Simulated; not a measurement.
Here is a calculation.

input.yaml

```yaml
crystal:
  lattice:
    - [0.0, 2.88157, 2.88157]
    - [2.88157, 0.0, 2.88157]
    - [2.88157, 2.88157, 0.0]
  atoms:
    - { symbol: Ti, position: [0.0, 0.0, 0.0] }
    - { symbol: As, position: [0.75, 0.75, 0.75] }
hamiltonian:
  xc: r2scan
  pseudopotentials: { kind: paw }
  hubbard: { sites: [{ species: Ti, l: d, u_eff: 4.0 }] }
kpoints:
  mp_grid: { grid: [8, 8, 8] }
scf:
  occupations: { method: fermi_dirac, width: 0.05 }
output:
  forces: true
  stress: true
  eigenvalues: true
relax:
  f_tol: 0.01
  max_steps: 40
  cell: { stress_tol: 0.05 }
```

Potentials or basis: built-in PAW.

The run is started by

```console
$ dft run input.yaml --threads 2 --pin off --max-ram 5632MiB --backend cpu --events-out ev --progress --plain --runs-dir out
```

Estimate the relaxed cell.

a = 4.117 Å, b = 4.117 Å, c = 4.117 Å, α = 60.00°, β = 60.00°, γ = 60.00°.

Predict the space group after relaxing (to 0.05 Å).

F-43m (No. 216).

Estimate the relaxed volume.

24.67 Å³/atom.

Estimate the band gap on the k mesh.

none (metal or under the smearing width).

Eigenvalues of the final occupation matrices:
```
  site  spin  trace               eigenvalues
site 1     1   1.27  0.06 0.06 0.38 0.38 0.38
```

Caveat: U without spin polarisation on a metal has little footing; the PAW data sets come from PBE, with cores solved anew for the run's functional, which leaves a small shift of forces and pressure; the U is typed as a test and isn't derived for this compound.

Timing: the r2SCAN+U cell relaxation behind this (2 atoms in its input) took 15 s of wall time on 2 threads of Intel Xeon Platinum 8375C (Ice Lake), with a peak memory of 0.59 GiB. The host was shared, and the program was a development build.
